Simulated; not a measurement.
MgCd4S3: a bulk modulus from differences

It was reached by relaxing an invented guess, and it needn't be the stable form of this composition.

Method: DFT PBE, scalar-relativistic, plane waves, PAW. Plane waves to 420 eV, a 12×12×2 mesh through Γ for the 8-atom cell and 0.02 eV Gaussian smearing; no spin polarisation.

```xyz
8
Lattice="3.8450 0.0000 0.0000 -1.9225 3.3299 0.0000 0.0000 0.0000 14.6915" Properties=species:S:1:pos:R:3 pbc="T T T"
Mg    0.0000    0.0000    0.0000
Cd    1.9225    1.1100    5.7577
Cd    0.0000    2.2199    8.9337
Cd    1.9225    1.1100    3.0614
Cd    0.0000    2.2199   11.6301
S     0.0000    0.0000    7.3457
S     0.0000    2.2199    1.4576
S     1.9225    1.1100   13.2339
```

The cell was set to several volumes, with shape and atoms relaxed at each where symmetry leaves them free. Pressure is positive in compression, and energies count from the lowest row.

| row | V (Å³/atom) | P (GPa) | ΔE (meV/atom) | gap on mesh (eV) |
| --- | --- | --- | --- | --- |
| 1 | 20.691 | 7.91 | 62.2 | 1.12 |
| 2 | 21.396 | 5.43 | 32.9 | 1.21 |
| 3 | 22.102 | ? | ? | ? |
| 4 | 22.807 | 1.52 | 3.2 | 0.99 |
| 5 | 23.512 | -0.01 | 0.0 | 0.89 |
| 6 | 24.218 | -1.31 | 3.0 | 0.79 |
| 7 | 24.923 | -2.42 | 11.3 | 0.70 |

**Question.** Find B = −V·ΔP/ΔV from rows 4 and 6 and from rows 1 and 2, and from the two its slope B′ and its value B0 at zero pressure.

**Answer.** Rows 4 and 6 give −(22.807 + 24.218)/2 × (-1.31 − (1.52))/(24.218 − 22.807) = 47.2 GPa at a mean pressure of 0.10 GPa. Rows 1 and 2 give −(20.691 + 21.396)/2 × (5.43 − (7.91))/(21.396 − 20.691) = 74.0 GPa at a mean pressure of 6.67 GPa. So B′ = (74.0 − 47.2)/(6.67 − (0.10)) = 4.08 and B0 = 47.2 − 4.08 × (0.10) = 46.8 GPa. A third-order Birch–Murnaghan fit to all the energies gives B0 = 47.1 GPa and B′ = 4.3.

**Question.** Estimate the pressure and energy of row 3.

**Answer.** From row 5, V0 = 23.512 × (1 + (-0.01)/46.8) = 23.507 Å³/atom. Murnaghan's form P = (B0/B′)·[(V0/V)^B′ − 1] gives (46.8/4.08) × [(23.507/22.102)^4.08 − 1] = 3.28 GPa; the computed pressure is 3.32 GPa, so the estimate is off by -0.04 GPa. The work of compression from row 4, with the mean of the two pressures, gives ΔE = 3.2 + (3.28 + 1.52)/2 × (22.807 − 22.102)/160.2 × 1000 = 13.8 meV/atom (1 eV/Å³ = 160.2 GPa); the computed value is 13.8 meV/atom.

**Question.** Fit the gap against pressure through the other rows and estimate it at the computed pressure of row 3.

**Answer.** Over the 6 rows the mean pressure is 1.8533 GPa and the mean gap is 0.950 eV. The sums of products of deviations are S_xx = 81.33 and S_xy = 3.633, so the slope is 3.633/81.33 = 0.04467 (r = 0.92, rms misfit 0.07 eV). At 3.32 GPa the line gives 0.950 + (0.04467) × (3.32 − 1.8533) = 1.02 eV. The computed value is 1.10 eV, so the line is off by -0.08 eV, no more than the largest miss among the fitted rows (0.10 eV). The rows follow a line poorly: the gap bends, or the lowest transition changes along the series.

Kohn–Sham gaps at this level usually fall short of measured ones. All volumes keep the k mesh of the relaxed cell. A later test with randomly moved atoms came back to the same energy, though modes that don't fit the test's cell weren't probed.

Wall-clock times with 8 atoms in the input, where recorded: PBE cell relaxation (2 runs), 74 to 93 s each; PBE fixed-volume relaxation (6 runs), 1.9 to 2.6 min each. They ran on one thread of Intel Xeon Platinum 8259CL (Skylake/Cascade Lake). Launch command: `dft run input.yaml --threads 1 --pin off --max-ram 2560MiB --backend cpu --events-out ev --progress --plain --runs-dir out`. This isn't a like-for-like benchmark. The hosts were shared, and the program was a development build.
